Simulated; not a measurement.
# NaNbO3: the cost of one run

Computed with an electronic-structure code (DFT PBE, scalar-relativistic, plane waves, PAW, unless a step's input says otherwise).

1 further run of the same task is left out (it didn't finish).

## Step 1: The starting structure

The structure is trigonal, space group R3c (No. 161). The conventional cell has a = 5.509 Å, b = 5.509 Å, c = 13.890 Å, α = 90.00°, β = 90.00°, γ = 120.00°. Na (site symmetry 3) is surrounded by 6 O at 2.37 to 2.51 Å. Around Nb (site symmetry 3) lie 6 O at 1.91 to 2.13 Å. O (site symmetry 1) has 2 Nb at 1.91 to 2.13 Å and 2 Na at 2.37 to 2.51 Å as nearest neighbours.

Structure file:

```xyz
10
Lattice="2.7545 1.5903 4.6300 -2.7545 1.5903 4.6300 0.0000 -3.1806 4.6300" Properties=species:S:1:pos:R:3 pbc="T T T"
Na    0.0000    0.0000   10.0610
Na    0.0000    0.0000    3.1161
Nb    0.0000    0.0000   13.7105
Nb    0.0000    0.0000    6.7655
O     1.1865    1.1693    5.8341
O    -1.6059    0.4429    5.8341
O     0.4194   -1.6122    5.8341
O     1.5680   -0.4210    8.1491
O    -1.1486   -1.1474    8.1491
O    -0.4194    1.5684    8.1491
```

The structure comes from the Materials Project (structure only).

(A quick probe on a coarse mesh, which set the mesh and smearing, is not shown.)

## Step 3: Relaxing cell and atoms

File input.yaml:

```yaml
crystal:
  lattice:
    - [2.7545056131, 1.5903145572, 4.6299584476]
    - [-2.7545056131, 1.5903145572, 4.6299584476]
    - [0.0, -3.1806291145, 4.6299584476]
  atoms:
    - { symbol: Na, position: [0.72434211, 0.72434211, 0.72434211] }
    - { symbol: Na, position: [0.22434211, 0.22434211, 0.22434211] }
    - { symbol: Nb, position: [0.9870835, 0.9870835, 0.9870835] }
    - { symbol: Nb, position: [0.4870835, 0.4870835, 0.4870835] }
    - { symbol: O, position: [0.75794767, 0.32719255, 0.17493517] }
    - { symbol: O, position: [0.17493517, 0.75794767, 0.32719255] }
    - { symbol: O, position: [0.32719255, 0.17493517, 0.75794767] }
    - { symbol: O, position: [0.82719255, 0.25794767, 0.67493517] }
    - { symbol: O, position: [0.25794767, 0.67493517, 0.82719255] }
    - { symbol: O, position: [0.67493517, 0.82719255, 0.25794767] }
basis:
  ecutwfc: 420
kpoints:
  mp_grid: { grid: [6, 6, 6] }
hamiltonian:
  xc: pbe
scf:
  occupations: { method: gaussian, width: 0.02 }
output:
  forces: true
  stress: true
  eigenvalues: true
relax:
  adjacent_minimum: "off"
  f_tol: 0.005
  max_steps: 80
  cell: { stress_tol: 0.05 }
```

Run with:

```bash
$ dft run input.yaml --threads 2 --pin off --max-ram 5120MiB --backend cpu --events-out ev --progress --plain --runs-dir out
```

What time and memory should one allow on 2 threads of Arm Neoverse V1, shared host?

About 1.8 min, with a peak of 0.47 GiB.
